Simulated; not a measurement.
**ZnGaAsSe: from a trial structure to a relaxed crystal**

Theory: DFT PBE, scalar-relativistic, plane waves, PAW. Cutoff 420 eV, Γ-centred k mesh, Gaussian smearing, no spin polarisation in the final step.

ZnGaAsSe was placed on the sites of a reported CaGaSiH cell (P3m1, No. 156), with Zn in place of Ca, As in place of Si, Se in place of H, at a guessed volume.

```xyz
4
Lattice="4.6095 0.0000 0.0000 -2.3048 3.9920 0.0000 0.0000 0.0000 5.3663" Properties=species:S:1:pos:R:3 pbc="T T T"
Zn    0.0000    2.6613    0.0000
Ga    0.0000    0.0000    2.9880
As    2.3048    1.3307    2.3274
Se    0.0000    0.0000    4.9639
```

Steps on the 6×6×4 mesh (4 atoms). 10 of 11 steps are shown, and the free energy counts from the last. Trial steps that were taken back and renewals of the plane-wave basis can be among the rows.

```csv
step,ΔF (meV/atom),V (Å³/atom),P (GPa),largest force component (eV/Å)
1,789.8,24.69,4.41,9.045
2,226.0,23.19,-1.19,0.831
3,114.5,22.48,0.27,0.267
4,49.5,22.41,0.50,0.145
5,13.5,22.36,0.25,0.121
6,9.4,22.51,-0.23,0.120
7,8.9,22.47,-0.01,0.054
9,1.9,22.44,0.54,0.035
10,0.1,22.70,0.14,0.026
11,0.0,22.70,0.14,0.026
```

A final relaxation ran on a 12×12×6 mesh. The relaxed crystal, P3m1 (No. 156):

```cif
data_structure
_symmetry_space_group_name_H-M 'P3m1'
_symmetry_Int_Tables_number 156
_cell_length_a 3.9858
_cell_length_b 3.9858
_cell_length_c 6.6231
_cell_angle_alpha 90.000
_cell_angle_beta 90.000
_cell_angle_gamma 120.000
_cell_volume 91.12
loop_
_atom_site_label
_atom_site_type_symbol
_atom_site_symmetry_multiplicity
_atom_site_Wyckoff_symbol
_atom_site_fract_x
_atom_site_fract_y
_atom_site_fract_z
_atom_site_occupancy
Zn1 Zn 1 b 0.33333 0.66667 0.05842 1
Ga1 Ga 1 a 0.00000 0.00000 0.53703 1
As1 As 1 c 0.66667 0.33333 0.39792 1
Se1 Se 1 a 0.00000 0.00000 0.92212 1
```

| Property | Result |
| --- | --- |
| Volume per atom | 22.78 Å³ |
| Density | 5.27 g/cm³ |
| Energy over the elements | -0.323 eV/atom |
| Gap on the 12×12×6 mesh | 0.16 eV |

Formation energies are uncorrected and refer to the elements' standard structures at the same level.

The final run used a 12×12×6 mesh on its 4-atom cell and 0.02 eV smearing.

Symmetry constrained the relaxation, so the result can be a saddle point.

Cost: 3 runs of about 4.3 core-minutes in all, on Arm Neoverse V2 (shared hosts).